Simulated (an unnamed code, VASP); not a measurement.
# One calculation of YN, two programs

Contents of POSCAR:

```
YN
1.0
    0.0000000000      2.6337218772      2.7548730835
    2.6337218772      0.0000000000      2.7548730835
    2.6337218772      2.6337218772      0.0000000000
Y N
1 1
Direct
    0.0000000000      0.0000000000      0.0000000000
    0.2500000000      0.2500000000      0.2500000000
```

Contents of INCAR.step1:

```
ALGO = Normal ; EDIFF = 1E-4
ENCUT = 520 ; GGA = PE
ISMEAR = 0 ; LASPH = T
LCHARG = F ; LREAL = F
LWAVE = T ; NBANDS = 15
NELM = 100 ; PREC = Accurate
SIGMA = 0.01
```

The input INCAR.step2:

```
ALGO = Normal ; EDIFF = 1E-7
ENCUT = 520 ; ISIF = 2
ISMEAR = 0 ; ISTART = 1
LASPH = T ; LCHARG = T
LELF = T ; LMIXTAU = T
LREAL = F ; LVHAR = T
LWAVE = F ; METAGGA = R2SCAN
NBANDS = 15 ; NELM = 100
PREC = Accurate ; SIGMA = 0.01
```

Contents of KPOINTS:

```
k-points
0
Gamma
  8 8 8
```

Input for the unnamed code:

```yaml
crystal:
  lattice:
    - [0.0, 2.6337218772, 2.7548730835]
    - [2.6337218772, 0.0, 2.7548730835]
    - [2.6337218772, 2.6337218772, 0.0]
  atoms:
    - { symbol: "Y", position: [0.0, 0.0, 0.0] }
    - { symbol: "N", position: [0.25, 0.25, 0.25] }
kpoints:
  mp_grid: { grid: [8, 8, 8] }
  band_path:
    path:
      - [0.0, 0.0, 0.0]
      - [-0.5, -0.5, 0.0]
      - [-0.375, -0.375, 0.25]
      - [-0.375, 0.0, 0.375]
      - [0.0, 0.0, 0.5]
      - [-0.5, -0.25, 0.25]
    npoints: 1
hamiltonian:
  xc: r2scan
scf:
  occupations: { method: fixed }
  n_extra_bands: 4
output:
  forces: true
  stress: true
  eigenvalues: true
```

Change from the starting cell: uniaxial_z strain +4.6%.

Alike in both runs: task single point; functional r2SCAN; k mesh 8 × 8 × 8; no spin polarisation.

```csv
,VASP,unnamed code
version,VASP 6.6.1,unnamed code
potentials or method,"VASP PAW PBE potentials, release 64 (Y_sv, N)","plane waves, PAW"
plane-wave cutoff (eV),520,500
occupations,"gaussian, width 0.01 eV",fixed
valence electrons in the cell,16,16
```

|  | VASP | unnamed code | unnamed code less VASP |
| --- | --- | --- | --- |
| gap on the k mesh at the Fermi level (eV) | 2.36 | 2.35 | -0.009 |
| pressure (GPa) | -5.0 | -5.0 | -0.02 |
| largest component of the traceless stress (GPa) | 1.45 | 1.46 | +0.005 |

Caveats: the PAW data sets were made with another functional, which shifts forces and pressure a little (VASP). A k mesh can miss the band edges.

Run times:

|  | unnamed code | VASP |
| --- | --- | --- |
| wall time | 1.6 s | not given |
| run on | 4 threads | 1 core |
| processor | not recorded | Intel Xeon Platinum 8488C (Sapphire Rapids) |
| launch command | `dft run input.yaml --threads 4 --pin off --max-ram 3686MiB --backend cpu --events-out ev --progress --plain --runs-dir out` | `mpirun -np 1 vasp_std > vasp.out` |

Each time is that of a single run on a host shared with other jobs, which can slow it. A run may also have computed things that aren't shown. The unnamed code was a development build. These times show the scale of the cost.
